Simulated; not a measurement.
Put NiF3 in Im-3m (No. 229): Ni on 2a; F on 6b.

Level of theory: DFT PBE, scalar-relativistic, plane waves, PAW. Cutoff 420 eV, Γ-centred mesh, Gaussian smearing, collinear spin.

Energies over the elements count from the elements' standard structures at the same level (F₂ as a molecule), with no fitted energy shifts.

Problem. Give the relaxed lattice parameters and positions.

Solution.

Space group Im-3m (No. 229). a = 4.383 Å, b = 4.383 Å, c = 4.383 Å, α = 90.00°, β = 90.00°, γ = 90.00°
```tsv
atom	site	symmetry	x	y	z
Ni	2a	m-3m	0.0000	0.0000	0.0000
F	6b	4/mm.m	0.5000	0.0000	0.0000
```

Around Ni lie 6 F at 2.19 Å; around F lie 2 Ni at 2.19 Å and 4 F at 2.19 Å.

Problem. And its energy and gap?

Solution. The energy over the elements is −0.67 eV/atom. The gap on the 14×14×14 mesh of the 4-atom cell is 0 eV (a metal) and the net moment per atom is 0.75 μB. The moment by site is Ni 1.7; F 0.4 (×3) μB. It lies below the elements, which doesn't yet make it stable against other compounds or structures.

The last run used collinear spin and Gaussian smearing of 0.10 eV. In such compounds of Ni a zero gap at this level may well be an artefact, since no Hubbard U is applied. Another magnetic order may lie lower. A structure relaxed within its symmetry needn't be a true minimum. Site moments count only spheres around the atoms; the net moment includes the space between them.

Wall-clock times with 4 atoms in the input, where recorded: PBE single point, 2.7 s; PBE cell relaxation (2 runs), 7.8 to 43 s each. They ran on one thread of AMD EPYC 7B13 (Zen 3). Launch command: `dft run input.yaml --threads 1 --pin off --max-ram 2560MiB --backend cpu --events-out ev --progress --plain --runs-dir out`. This isn't a like-for-like benchmark. The hosts were shared with other jobs. The program was a development build.
